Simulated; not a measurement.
**ThTeO (PbFCl type): zero-pressure volume and bulk modulus with PBE + D3(BJ)**

The task here is to estimate one member of a computed series from the others.

Computed with an electronic-structure code (DFT PBE + D3(BJ), scalar-relativistic, plane waves, PAW, unless a step's input says otherwise).

1 further run of the same task is left out (set aside as unsound or not needed).

### The structure to begin with

Symmetry: P4/nmm, No. 129, tetragonal system. The conventional cell has a = 4.119 Å, b = 4.119 Å, c = 7.546 Å, α = 90.00°, β = 90.00°, γ = 90.00°. Th (site symmetry 4mm) is surrounded by 4 O at 2.43 Å and 5 Te at 3.27 to 3.49 Å. O (site symmetry -4m2) has 4 Th at 2.43 Å as nearest neighbours. Around Te (site symmetry 4mm) lie 5 Th at 3.27 to 3.49 Å.

Coordinates:

```cif
data_structure
_symmetry_space_group_name_H-M 'P 1'
_symmetry_Int_Tables_number 1
_cell_length_a 4.1189
_cell_length_b 4.1189
_cell_length_c 7.5456
_cell_angle_alpha 90.000
_cell_angle_beta 90.000
_cell_angle_gamma 90.000
_cell_volume 128.02
loop_
_atom_site_label
_atom_site_type_symbol
_atom_site_fract_x
_atom_site_fract_y
_atom_site_fract_z
_atom_site_occupancy
Th1 Th 0.50000 0.00000 0.17003 1
Th2 Th 0.00000 0.50000 0.82997 1
O1 O 0.00000 0.00000 0.00000 1
O2 O 0.50000 0.50000 0.00000 1
Te1 Te 0.50000 0.00000 0.63261 1
Te2 Te 0.00000 0.50000 0.36739 1
```

An earlier run on this cell at PBE gave 2.56 GPa at 21.336 Å³/atom (6×6×4 mesh), mesh gap 0.11 eV.

Set-up of the first run:

The input, input.yaml:

```yaml
crystal:
  lattice:
    - [4.1189372723, 0.0, 0.0]
    - [0.0, 4.1189372723, 0.0]
    - [0.0, 0.0, 7.5455666812]
  atoms:
    - { symbol: Th, position: [0.5, 0.0, 0.1700315295] }
    - { symbol: Th, position: [0.0, 0.5, 0.8299684705] }
    - { symbol: O, position: [0.0, 0.0, 0.0] }
    - { symbol: O, position: [0.5, 0.5, 0.0] }
    - { symbol: Te, position: [0.5, 0.0, 0.6326127134] }
    - { symbol: Te, position: [0.0, 0.5, 0.3673872866] }
basis:
  ecutwfc: 420
  ecutrho_ratio: 4
kpoints:
  mp_grid: { grid: [6, 6, 4] }
hamiltonian:
  xc: pbe
  dispersion: d3bj
scf:
  occupations: { method: gaussian, width: 0.05 }
output:
  forces: true
  stress: true
  eigenvalues: true
relax:
  f_tol: 0.02
  max_steps: 40
  cell: { stress_tol: 0.2, fix: [volume] }
```

On the command line:

```bash
$ dft run input.yaml --threads 8 --pin off --max-ram 12288MiB --backend cpu --events-out ev --progress --plain --runs-dir out
```

Steps of the session up to this table: At the given cell; Stepping to 21.251 Å³/atom; Volume × 0.98 of the new zero; Volume × 1.02 of the new zero; Volume × 0.96 of the new zero; Volume × 1.04 of the new zero.

One table of the session follows, with a row left open; its other results are not shown here.

It belongs to the step «Energy and pressure against volume». 

| volume (Å³/atom) | energy (meV/atom) | pressure (GPa) |
| --- | --- | --- |
| 20.401 | 10.79 | 4.39 |
| 20.826 | 2.41 | 1.97 |
| 21.251 | 0.00 | -0.09 |
| 21.676 | ? | ? |
| 22.101 | 9.41 | -3.20 |

Q: Estimate the row for volume (Å³/atom) = 21.676 from the others.

Worked estimate for «energy (meV/atom)». A straight line through the neighbours (21.251, 0.00) and (22.101, 9.41) gives 0.00 + (9.41 − 0.00) × (21.676 − 21.251) / (22.101 − 21.251) = 4.70; a parabola fitted to 3 rows on both sides gives 2.33.

**Answer.** energy (meV/atom): 2.64; pressure (GPa): -1.86. In «energy (meV/atom)» the line misses by +2.06 and the parabola by -0.31.

Cost: 7 of the runs behind this (inputs of 6 atoms) needed 4.1 to 12 s of wall time each (median 10 s), on 8 threads of Arm Neoverse V1. For example: PBE fixed-volume relaxation, 12 s. The hosts were shared, and the program was a development build.
